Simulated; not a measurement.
# Does the structure type survive?

These are results of DFT PBE, scalar-relativistic, plane waves, PAW, not measurements. Settings: cutoff 420 eV, Γ-centred meshes no coarser than 0.19 Å⁻¹ for metals and 0.3 Å⁻¹ for insulators (2π included), Gaussian smearing.

Each formula is placed on the named type at a guessed volume, then cell and atoms relax at zero pressure without lowering the symmetry. Keeping the type says nothing about stability against other structures or lower symmetry. Neighbours of unlike kind are counted within 25 % of the shortest distance of their pair. The atoms listed around a site end at a clear gap in distance instead, so their number can differ.

Spin–orbit coupling is left out.

Problem. Does ZrRe2 keep the Cu2Sb type (P4/nmm, No. 129), with Zr for Sb, Re for Cu?

Solution. Yes: a = 4.200 Å, c = 6.568 Å. Around Zr lie 1 Re at 2.85 Å and 8 Re at 3.10–3.12 Å (next Zr at 3.55 Å); Re on Wyckoff site a (2 atoms of the primitive cell) has 4 Re at 2.53 Å, 4 Re at 2.97 Å and 4 Zr at 3.12 Å; Re on Wyckoff site c (2 atoms of the primitive cell) has 4 Re at 2.53 Å, 1 Zr at 2.85 Å and 4 Zr at 3.10 Å (next Zr at 3.72 Å).

Problem. Does SbPd keep the CuAu (L1_0) type (P4/mmm, No. 123), with Sb for Cu, Pd for Au?

Solution. No, it turns into the caesium chloride structure, Pm-3m (No. 221), a = 3.413 Å. Sb has 8 Pd at 2.96 Å and 6 Sb at 3.41 Å; Pd is coordinated by 8 Sb at 2.96 Å and 6 Pd at 3.41 Å.

Cost: 2 runs of about 8.3 core-minutes in all, on Arm Neoverse N1, Intel Xeon (Ice Lake) (shared hosts).